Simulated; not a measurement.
# A run on MgZnO2

Input of a DFT run with an electronic-structure code (development build), a test cell that isn't relaxed; energies in eV and lengths in Å:

```yaml
crystal:
  lattice:
    - [3, 0, 0]
    - [0, 3, 0]
    - [0, 0, 4.24]
  atoms:
    - { symbol: Mg, position: [0, 0, 0] }
    - { symbol: O, position: [0.5, 0.5, 0] }
    - { symbol: Zn, position: [0.5, 0.5, 0.5] }
    - { symbol: O, position: [0, 0, 0.5] }
kpoints:
  mp_grid: { grid: [4, 4, 3] }
hamiltonian:
  xc: pbe
  pseudopotentials: { kind: paw, source: jth }
  dispersion: none
scf:
  occupations: { method: fixed }
dielectric: {}
```

Command: `dft run input.yaml --threads 11`

It ran on JTH PAW at 1380 eV.

Caveats: very coarse k mesh, result far from converged.

Question: What clamped-ion dielectric tensor of the whole cell results?

Answer: 
```
4.22 0.00 0.00
0.00 4.22 0.00
0.00 0.00 4.24
```

Question: How long does it take on 1 NVIDIA GB300 GPU, shared host?

Answer: About 16 s of wall time, 2.4 GiB of host memory.
